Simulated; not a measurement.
# Th2SbN2 (La2O2Te type): zero-pressure volume and bulk modulus with r²SCAN + rVV10

The task here is to estimate one member of a computed series from the others.

Method: DFT r²SCAN + rVV10, scalar-relativistic, plane waves, PAW.

1 further run of the same task is left out (set aside as unsound or not needed).

## Starting point

Symmetry: I4/mmm, No. 139, tetragonal system. The conventional cell has a = 4.033 Å, b = 4.033 Å, c = 13.678 Å, α = 90.00°, β = 90.00°, γ = 90.00°. Th (site symmetry 4mm) is surrounded by 4 N at 2.33 Å. N (site symmetry -4m2) has 4 Th at 2.33 Å as nearest neighbours. Sb (site symmetry 4/mmm) is surrounded by 8 Th at 3.64 Å and 8 N at 3.97 Å and 4 Sb at 4.03 Å.

As a file:

```
CELL_PARAMETERS angstrom
-2.01651 2.01651 6.83888
2.01651 -2.01651 6.83888
2.01651 2.01651 -6.83888
ATOMIC_POSITIONS crystal
Th 0.33485 0.33485 0.00000
Th 0.66515 0.66515 0.00000
N 0.75000 0.25000 0.50000
N 0.25000 0.75000 0.50000
Sb 0.00000 0.00000 0.00000
```

An earlier run on this cell at PBE gave 1.96 GPa at 22.247 Å³/atom (8×8×8 mesh), a metal on this mesh.

Set-up of the first run:

Contents of input.yaml:

```yaml
crystal:
  lattice:
    - [-2.0165089942, 2.0165089942, 6.8388809744]
    - [2.0165089942, -2.0165089942, 6.8388809744]
    - [2.0165089942, 2.0165089942, -6.8388809744]
  atoms:
    - { symbol: Th, position: [0.3348487902, 0.3348487902, 0.0] }
    - { symbol: Th, position: [0.6651512098, 0.6651512098, 0.0] }
    - { symbol: "N", position: [0.75, 0.25, 0.5] }
    - { symbol: "N", position: [0.25, 0.75, 0.5] }
    - { symbol: Sb, position: [0.0, 0.0, 0.0] }
basis:
  ecutwfc: 500
  ecutrho_ratio: 4
kpoints:
  mp_grid: { grid: [8, 8, 8] }
hamiltonian:
  xc: r2scan
  dispersion: rvv10
scf:
  occupations: { method: gaussian, width: 0.05 }
output:
  forces: true
  stress: true
  eigenvalues: true
relax:
  f_tol: 0.02
  max_steps: 40
  cell: { stress_tol: 0.2, fix: [volume] }
```

Started as:

```sh
$ dft run input.yaml --threads 8 --pin off --max-ram 12288MiB --backend cpu --events-out ev --progress --plain --runs-dir out
```

Among the steps run: At the given cell; Stepping to 22.368 Å³/atom; Stepping to 22.510 Å³/atom; Volume × 0.98 of the new zero; Volume × 1.02 of the new zero; Volume × 0.96 of the new zero; Volume × 1.04 of the new zero.

One table of the session follows, with a row left open; its other results are not shown here.

It belongs to the step «Energy and pressure against volume». 

```
volume (Å³/atom)  energy (meV/atom)  pressure (GPa)
          21.610               9.05            3.31
          22.060                  ?               ?
          22.510               0.00           -0.05
          22.961               2.18           -1.49
          23.411               8.24           -2.80
```

Estimate the missing values for volume (Å³/atom) = 22.060.

Worked estimate for «energy (meV/atom)». A straight line through the neighbours (21.610, 9.05) and (22.510, 0.00) gives 9.05 + (0.00 − 9.05) × (22.060 − 21.610) / (22.510 − 21.610) = 4.53; a parabola fitted to 3 rows on both sides gives 2.29.

The run gave: energy (meV/atom): 2.14; pressure (GPa): 1.56. In «energy (meV/atom)» the line misses by +2.39 and the parabola by +0.15.

Timing: 8 of the runs behind this (inputs of 5 atoms) needed 35 to 46 s of wall time each (median 40 s), on 8 threads of Arm Neoverse N1. For example: PBE fixed-volume relaxation, 37 s. The hosts were shared, and the program was a development build.
